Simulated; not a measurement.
This run works on a generated trial structure, not on a known crystal.

Input and command of a plane-wave DFT calculation:

```yaml
crystal:
  lattice:
    - [3.27875017, 1.89298729, 3.60101267]
    - [-3.27875017, 1.89298729, 3.60101267]
    - [0.0, -3.78597458, 3.60101267]
  atoms:
    - { symbol: Co, position: [0.34982365, 0.34982365, 0.34982365], spin: 3.0 }
    - { symbol: Co, position: [0.65017635, 0.65017635, 0.65017635], spin: 3.0 }
    - { symbol: Si, position: [0.82127475, 0.82127475, 0.82127475] }
    - { symbol: Si, position: [0.17872525, 0.17872525, 0.17872525] }
    - { symbol: Si, position: [0.5, 0.5, 0.0] }
    - { symbol: Si, position: [0.0, 0.5, 0.5] }
    - { symbol: Si, position: [0.5, 0.0, 0.5] }
    - { symbol: Si, position: [0.0, 0.0, 0.0] }
basis:
  ecutwfc: 420
kpoints:
  mp_grid: { grid: [3, 3, 3] }
hamiltonian:
  xc: pbe
scf:
  occupations: { method: gaussian, width: 0.2 }
  lower_state_search: "off"
output:
  forces: true
  stress: true
  eigenvalues: true
  populations: true
magnetization:
  spin_polarized: true
relax:
  adjacent_minimum: "off"
  f_tol: 0.08
  max_steps: 16
  cell: { stress_tol: 0.8 }
```

```bash
dft run input.yaml --threads 1 --pin off --max-ram 2560MiB --backend cpu --events-out ev --progress --plain --runs-dir out
```

Processor: AMD EPYC 7R43 64-Core Processor (Zen 3), 1 thread, on a host shared with other jobs.

**Question.** Estimate time, memory and problem size.

**Answer.** About 74 s, peak memory 0.48 GiB. It solves 40 bands at 6 k points (after reduction by symmetry) with about 2965 plane waves (on the last cell), in 173 SCF iterations over 14 ionic steps.
